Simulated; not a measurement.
Input for the program (plane-wave DFT, PAW):

```yaml
crystal:
  lattice:
    - [15.4, 0.0, 0.0]
    - [0.0, 16.1, 0.0]
    - [0.0, 0.0, 4.1721643812]
  atoms:
    - { symbol: In, position: [0.6960353195, 0.5682488029, 0.5] }
    - { symbol: In, position: [0.5362258628, 0.6965145957, 0.0] }
    - { symbol: In, position: [0.3401905433, 0.6282657929, 0.5] }
    - { symbol: In, position: [0.3039646805, 0.4317511971, 0.0] }
    - { symbol: In, position: [0.4637741372, 0.3034854043, 0.5] }
    - { symbol: In, position: [0.6598094567, 0.3717342071, 1.0] }
    - { symbol: P, position: [0.6834532844, 0.6472427318, 0.0] }
    - { symbol: P, position: [0.4584145165, 0.725588953, 0.5] }
    - { symbol: P, position: [0.2749612321, 0.5783462212, 1.0] }
    - { symbol: P, position: [0.3165467156, 0.3527572682, 0.5] }
    - { symbol: P, position: [0.5415854835, 0.274411047, 0.0] }
    - { symbol: P, position: [0.7250387679, 0.4216537788, 0.5] }
basis:
  ecutwfc: 420
kpoints:
  mp_grid: { grid: [1, 1, 11] }
hamiltonian:
  xc: pbesol
scf:
  occupations: { method: gaussian, width: 0.05 }
output:
  forces: true
  stress: true
  eigenvalues: true
  populations: true
  write_density: true
  write_potential: true
  elf: true
  volumetric_format: npy
relax:
  adjacent_minimum: "off"
  f_tol: 0.02
  max_steps: 45
  cell: { fix: [a, b, alpha, beta, gamma], stress_tol: 0.03 }
```

Launched with
```bash
dft run input.yaml --threads 4 --pin off --max-ram 11264MiB --backend cpu --events-out ev --progress --plain --runs-dir out
```

Computed with DFT PBEsol, scalar-relativistic, plane waves, PAW.

Abridged output (final results; tables in files aren't shown):

```
SCF 6 converged in 7 iterations: F = -37590.051083 eV  dr2 = 6.36e-12
WARN: The output density's exchange-correlation potential varies sharply where the density is thin. Do not read a vacuum level from v_tot or v_xc, or from such a field of the output density. On a cell that repeats whose density bears no net charge and no dipole along the vacuum's axis use v_es (v_loc + v_h of the components); under efield.dipole_correction with no amplitude use v_es + v_field, which holds any external_charges[].barrier, or the levels of the report's work_function block, which leave it out; under a non-zero efield.amplitude the vacuum is tilted and has no level; on a cell that repeats and bears such a dipole with no correction it is tilted too, and efield.dipole_correction wi ...
SCF converged after 7 iterations
Free energy (F): -37590.051083 eV
Harris-Foulkes:  -37590.051083 eV  (|F-HF|=7.28e-12)
Internal energy: -37590.051083 eV  (E = F + TS)
E sigma→0 (E₀):  -37590.051083 eV
Fermi energy:    -0.871300 eV
--- Per-component energies (eV) ---
  E_band       = -1214.483749
  E_kinetic    = 1868.303328
  E_local      = -30703.870964  (includes V_loc(G=0)·N_el)
  E_nonlocal   = 2415.160465
  E_hartree    = 14008.929594
  E_xc         = -1638.675588
  E_vxc        = -952.033379  (∫ρ·V_xc dr)
  E_paw        = -27827.365515  (= ΣΔE_a)
  E_vpaw       = -1859.902388  (= ΣTr[D̂ρ^β])
  E_aug_tail   = 0.000174  (compensation charges beyond the density's cutoff)
  E_ewald      = 4285.775432
  E_core_change = 1.691991  (= ΣΔE_core)
  E_smearing   =  0.000000  (= −TS)
--- Forces (eV/Å), atoms counted from 1 ---
  atom   1  In     0.00099893    -0.00211426     0.00000000
  atom   2  In     0.00221094    -0.00012475     0.00000000
  atom   3  In     0.00125492     0.00177620     0.00000000
  atom   4  In    -0.00099893     0.00211426     0.00000000
  atom   5  In    -0.00221094     0.00012475     0.00000000
  atom   6  In    -0.00125492    -0.00177620     0.00000000
  atom   7  P     -0.00237852     0.00046654     0.00000000
  atom   8  P     -0.00147885    -0.00208208     0.00000000
  atom   9  P      0.00092180    -0.00231592     0.00000000
  atom  10  P      0.00237852    -0.00046654     0.00000000
  atom  11  P      0.00147885     0.00208208     0.00000000
  atom  12  P     -0.00092180     0.00231592     0.00000000
--- Stress (GPa, compression-positive) ---
       -0.004827       0.000241       0.000000
        0.000241      -0.003519       0.000000
        0.000000       0.000000      -0.003610
  P = ⅓ Tr σ = -0.0040 GPa (-0.040 kbar)
--- Band table (eV; the first three rows and the last of 6) ---
  k-point 0: bands = ["-15.8885", "-15.8559", "-15.8556", "-15.8040", "-15.8038", "-15.7885", "-15.6996", "-15.6820", "-15.6783", "-15.6781", "-15.6696", "-15.6693", "-15.6605", "-15.6601", "-15.6474", "-15.6437", "-15.6317", "-15.6315", "-15.6308", "-15.6305", "-15.6301", "-15.5849", "-15.5846", "-15.5839", "-15.5836", "-15.5811", "-15.5653", "-15.5651", "-15.5613", "-15.5379", "-11.9564", "-11.7138", "-11.7132", "-11.1375", "-11.1371", "-10.7591", "-6.5570", "-5.8575", "-5.8566", "-4.9820", "-4.8676", "-4.8668", "-3.0151", "-3.0103", "-3.0094", "-2.7010", "-2.7005", "-2.6611", "-2.6578", "-2.1728", "-2.1486", "-1.9877", "-1.9872", "-1.5608", "-0.1818", "0.2472", "0.5217", "0.7046", "0.7081 ...
  k-point 1: bands = ["-15.8863", "-15.8562", "-15.8559", "-15.8016", "-15.8014", "-15.7807", "-15.7022", "-15.6877", "-15.6826", "-15.6824", "-15.6797", "-15.6795", "-15.6474", "-15.6467", "-15.6465", "-15.6386", "-15.6342", "-15.6341", "-15.6317", "-15.6284", "-15.6283", "-15.5950", "-15.5948", "-15.5849", "-15.5746", "-15.5744", "-15.5635", "-15.5633", "-15.5588", "-15.5404", "-11.8984", "-11.6568", "-11.6562", "-11.0849", "-11.0845", "-10.7120", "-6.5391", "-5.8704", "-5.8696", "-4.9589", "-4.8928", "-4.8920", "-3.3914", "-3.0845", "-3.0840", "-3.0785", "-3.0777", "-2.5870", "-2.5839", "-2.3618", "-2.2517", "-2.2514", "-2.1190", "-1.9485", "0.0923", "0.3949", "0.8384", "0.9762", "0.9798" ...
  k-point 2: bands = ["-15.8804", "-15.8582", "-15.8580", "-15.8004", "-15.8003", "-15.7620", "-15.7069", "-15.7035", "-15.6898", "-15.6897", "-15.6877", "-15.6875", "-15.6476", "-15.6375", "-15.6374", "-15.6352", "-15.6295", "-15.6292", "-15.6271", "-15.6257", "-15.6256", "-15.6063", "-15.6060", "-15.5946", "-15.5641", "-15.5639", "-15.5579", "-15.5577", "-15.5524", "-15.5448", "-11.7273", "-11.4904", "-11.4899", "-10.9376", "-10.9372", "-10.5859", "-6.5175", "-5.9655", "-5.9647", "-5.0635", "-5.0629", "-4.9528", "-4.0700", "-3.6762", "-3.6757", "-3.3186", "-3.3180", "-3.0232", "-2.5287", "-2.5285", "-2.4999", "-2.4969", "-2.2803", "-2.0753", "0.2604", "0.8371", "1.0677", "1.0696", "1.1241" ...
  k-point 5: bands = ["-15.8621", "-15.8620", "-15.8503", "-15.8502", "-15.8424", "-15.8169", "-15.7009", "-15.6958", "-15.6885", "-15.6884", "-15.6884", "-15.6883", "-15.6388", "-15.6374", "-15.6373", "-15.6358", "-15.6356", "-15.6306", "-15.6300", "-15.6199", "-15.6098", "-15.6097", "-15.6049", "-15.6048", "-15.5325", "-15.5296", "-15.5292", "-15.5291", "-15.5287", "-15.5284", "-10.7355", "-10.6293", "-10.6288", "-10.4815", "-10.4810", "-10.4490", "-6.8345", "-6.8340", "-6.6875", "-6.6570", "-6.6565", "-6.3419", "-4.2163", "-3.7367", "-3.6155", "-3.6150", "-3.2949", "-3.2946", "-2.9292", "-2.7769", "-2.7759", "-2.5417", "-2.5403", "-2.5239", "0.5214", "0.5320", "0.5662", "0.5679", "0.6344" ...
--- Relaxed structure (5 steps of the walk, 5 accepted, 1 SCFs on fresh bases) ---
  F+E_penalty+E_count = -37590.05108329 eV   max|allowed force component| = 2.379e-3 eV/Å   (the final SCF, on the basis selected at the relaxed cell)
  cell:  # Å, volume = 1007.6350 Å³
    - [15.4, -3.63303103e-116, 0.0]
    - [-3.79816881e-116, 16.1, 0.0]
    - [0.0, 0.0, 4.06402748]
  atoms:
    - { symbol: In, position: [0.69555726, 0.56584720, 0.5] }
    - { symbol: In, position: [0.53817274, 0.69483177, 0.0] }
    - { symbol: In, position: [0.34264974, 0.62899783, 0.5] }
    - { symbol: In, position: [0.30444273, 0.43415279, 0.0] }
    - { symbol: In, position: [0.46182725, 0.30516822, 0.5] }
    - { symbol: In, position: [0.65735025, 0.37100216, 1.0] }
    - { symbol: P, position: [0.69342568, 0.65553559, 0.0] }
    - { symbol: P, position: [0.45589431, 0.73791840, 0.5] }
    - { symbol: P, position: [0.26246848, 0.58243877, 1.0] }
    - { symbol: P, position: [0.30657431, 0.34446440, 0.5] }
    - { symbol: P, position: [0.54410568, 0.26208159, 0.0] }
    - { symbol: P, position: [0.73753151, 0.41756122, 0.5] }
--- Löwdin populations: 12 sites ---
  site symbol q [e]
     0     In     12.6530
     1     In     12.6532
     2     In     12.6534
     3     In     12.6530
     4     In     12.6532
     5     In     12.6534
     6      P      5.2687
     7      P      5.2693
     8      P      5.2697
     9      P      5.2687
    10      P      5.2693
    11      P      5.2697
  spilling = 0.004310 (of n_electrons = 108.000000)
```

The relaxation met its thresholds.

It took 78 s on 4 threads of Intel(R) Xeon(R) Platinum 8259CL CPU @ 2.50GHz (Skylake/Cascade Lake), with other jobs on the host, peak memory 2.2 GiB.